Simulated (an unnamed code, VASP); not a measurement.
**One calculation of NaCl, two programs**

```
Na Cl
1.0
     3.89909    0.00000    0.00000
     0.00000    3.89909    0.00000
     0.00000    0.00000    5.44476
Na Cl
2 2
Direct
  0.00000 0.00000 0.00000
  0.50000 0.50000 0.50000
  0.50000 0.50000 0.00000
  0.00000 0.00000 0.50000
```

The cell was built by a generator and isn't the measured one.

Alike in both runs: functional LDA; k mesh 6 × 6 × 4; occupations gaussian, width 0.02 eV; no spin polarisation.

The unnamed code relaxed the structure, and its values are those at the end. VASP's run is a single point on that final structure, the one shown.

|  | VASP | unnamed code |
| --- | --- | --- |
| version | VASP 6.6.1 | unnamed code |
| potentials or method | VASP PAW LDA potentials, release 64 (Na_pv, Cl) | scalar-relativistic, plane waves, PAW |
| plane-wave cutoff (eV) | 520 | 420 |
| valence electrons in the cell | 28 | 32 |

|  | VASP | unnamed code | unnamed code less VASP |
| --- | --- | --- | --- |
| gap on the k mesh at the Fermi level (eV) | 5.02 | 5.01 | -0.007 |
| least direct gap on the mesh (eV) | 5.02 | 5.01 | -0.007 |
| pressure (GPa) | -0.4 | -0.4 | 0.00 |

The two sets of potentials don't hold the same shells in valence.

Time and hardware:

- unnamed code: 4.4 s of wall time on 4 threads of an Intel Xeon Platinum 8259CL (Skylake/Cascade Lake), started by `dft run input.yaml --threads 4 --pin off --max-ram 8192MiB --backend cpu --events-out ev --progress --plain --runs-dir out`.

Each time is that of a single run on a host shared with other jobs, which can slow it. The unnamed code's time covers its whole relaxation, of 4 steps. The unnamed code was a development build.
